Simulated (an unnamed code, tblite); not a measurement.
# Cu$_{2}$SnHgS$_{4}$ with GFN2-xTB from a Python script

These are simulated results from tblite 0.8.0, not measurements. The cell was built from a prototype and was relaxed with r2SCAN in plane waves (unnamed code). It may be hypothetical. All runs are without spin polarisation.

Space group I-42m (No. 121), tetragonal; conventional cell a = 5.587 Å, c = 10.933 Å, 21.33 Å³ an atom. Cu has 4 S at 2.31 Å; Hg has 4 S at 2.57 Å; Sn has 4 S at 2.44 Å; S has 2 Cu at 2.31 Å and 1 Sn at 2.44 Å and 1 Hg at 2.57 Å.

tblite solves periodic systems at the zone centre alone, so the script builds a cluster of 2×2×1 conventional cells (64 atoms), which folds in a coarse mesh of k points.

Input script:

```python
import json
from ase import Atoms
from ase.build import make_supercell
from ase.units import Bohr, GPa, Hartree
from tblite.interface import Calculator

atoms = Atoms(['Cu', 'Cu', 'Hg', 'Sn', 'S', 'S', 'S', 'S'],
              cell=[[-2.79345877, 2.79345877, 5.46673741], [2.79345877, -2.79345877, 5.46673741], [2.79345877, 2.79345877, -5.46673741]],
              scaled_positions=[[0.75, 0.25, 0.5], [0.25, 0.75, 0.5], [0.0, 0.0, 0.0], [0.5, 0.5, 0.0], [0.881051238, 0.881051238, 0.479783356], [0.118948762, 0.598732118, 0.0], [0.598732118, 0.118948762, 0.0], [0.401267882, 0.401267882, 0.520216644]],
              pbc=True)
cluster = make_supercell(atoms, [[0, 2, 2], [2, 0, 2], [1, 1, 0]])
calc = Calculator('GFN2-xTB', cluster.numbers, cluster.positions / Bohr, lattice=cluster.cell[:] / Bohr, periodic=cluster.pbc)
calc.set('temperature', 0.02 / Hartree)
calc.set('max-iter', 150)
res = calc.singlepoint()
levels = res.get('orbital-energies') * Hartree
nv = round(res.get('orbital-occupations').sum() / 2)
cells = len(cluster) // len(atoms)
out = {'energy_per_cell': res.get('energy') * Hartree / cells, 'homo': levels[nv - 1], 'lumo': levels[nv],
       'stress': (-res.get('virial') * Hartree / cluster.get_volume() / GPa).tolist(), 'charges': res.get('charges')[:len(atoms)].tolist(), 'electrons': 2 * nv / cells}
json.dump(out, open('results.json', 'w'))
for key, value in out.items():
    print(key, value)
```

Command: `python run.py`.

The log:

```
------------------------------------------------------------
  cycle        total energy    energy error   density error
------------------------------------------------------------
      1     -184.7117035979  -1.8506670E+02   3.9557751E-01
      2     -86.86614466783   9.7845559E+01   6.4659052E-01
      3     -168.6134501452  -8.1747305E+01   3.4107716E-01
      4     -191.9428168491  -2.3329367E+01   1.2819537E-01
      5     -191.3424299587   6.0038689E-01   1.4944619E-01
      6     -191.9095739921  -5.6714403E-01   1.0286295E-01
      7     -191.9218718975  -1.2297905E-02   3.7943216E-02
      8     -192.1474748089  -2.2560291E-01   2.2908177E-02
      9     -192.1619392300  -1.4464421E-02   2.0478990E-02
     10     -192.1860850093  -2.4145779E-02   1.3476367E-02
     11     -192.1879745338  -1.8895245E-03   1.2230077E-02
     12     -192.1860628106   1.9117232E-03   7.6076405E-03
     13     -192.1831780057   2.8848049E-03   6.5967885E-03
     14     -192.1894392155  -6.2612098E-03   1.5946992E-03
     15     -192.1895027384  -6.3522881E-05   1.3335936E-03
     16     -192.1896248048  -1.2206639E-04   9.4474921E-04
     17     -192.1897049088  -8.0103998E-05   2.2734809E-04
     18     -192.1896972757   7.6330240E-06   2.6843094E-04
     19     -192.1897019177  -4.6419378E-06   1.6445088E-04
     20     -192.1897040259  -2.1082498E-06   1.1707227E-04
     21     -192.1897055666  -1.5407038E-06   4.9571888E-05
     22     -192.1897055332   3.3415915E-08   5.7780005E-05
     23     -192.1897058682  -3.3493046E-07   1.5172801E-05
------------------------------------------------------------

energy_per_cell -653.7185345359911
homo -9.078808352585797
lumo -9.057648413997532
stress [[5.223384770543085, 7.2837190909359585e-06, 8.12437703405651e-06], [7.2837190909034104e-06, 5.223384770543111, 8.12437697957524e-06], [8.124377033910544e-06, 8.12437697950173e-06, 4.324081436971666]]
charges [0.3838927137746692, 0.38389271377520545, 0.19126204417953718, 0.3667971593228382, -0.33148810648470184, -0.3314412367679097, -0.3314412367677536, -0.3314570127775362]
electrons 52.0
```

The cycle table is in hartree for the whole cluster, and the lines after it are in eV (the energy for one cell). The printed stress is in GPa and positive in compression, and the pressure is its mean diagonal.

GFN2-xTB gives a level spacing of 0.02 eV, too small to call a gap. On the same cell, plane-wave PBE (unnamed code, 6×6×6 k points and the special points) gives a level spacing of 0.01 eV, too small to call a gap and r2SCAN a level spacing of 0.02 eV, too small to call a gap; on shared hosts these took about 31 and 70 core-seconds on the 8-atom cell. Spin-orbit coupling, left out in all these runs, can cut or reorder the gap by tenths of an eV, up to about 1 eV with Pb or Bi.

The same script was run on cells scaled at fixed shape and fractional coordinates:

```json
{"volume (Å³/atom)": "18.77", "energy (meV/atom)": "145.2", "pressure (GPa, positive in compression)": "13.94", "gap (eV)": "0.22"}
{"volume (Å³/atom)": "20.05", "energy (meV/atom)": "55.8", "pressure (GPa, positive in compression)": "9.05", "gap (eV)": "0.02"}
{"volume (Å³/atom)": "21.33", "energy (meV/atom)": "0.0", "pressure (GPa, positive in compression)": "4.92", "gap (eV)": "0.02"}
{"volume (Å³/atom)": "22.61", "energy (meV/atom)": "-25.6", "pressure (GPa, positive in compression)": "1.63", "gap (eV)": "0.00"}
{"volume (Å³/atom)": "23.89", "energy (meV/atom)": "-28.5", "pressure (GPa, positive in compression)": "-0.79", "gap (eV)": "0.00"}
```

A Birch-Murnaghan fit puts the minimum at 23.39 Å³/atom, 9.7 % above the given cell, with a bulk modulus of 48.3 GPa at fixed shape.

xTB was fitted mostly to molecules, and a small cluster samples few k points, so gaps, pressures and kinks along a curve can be far from a solid's.

Spin-orbit coupling is left out; in compounds of Pb, Bi, Tl or Hg it can lower a gap by up to about 1 eV, split its edges or invert the bands.
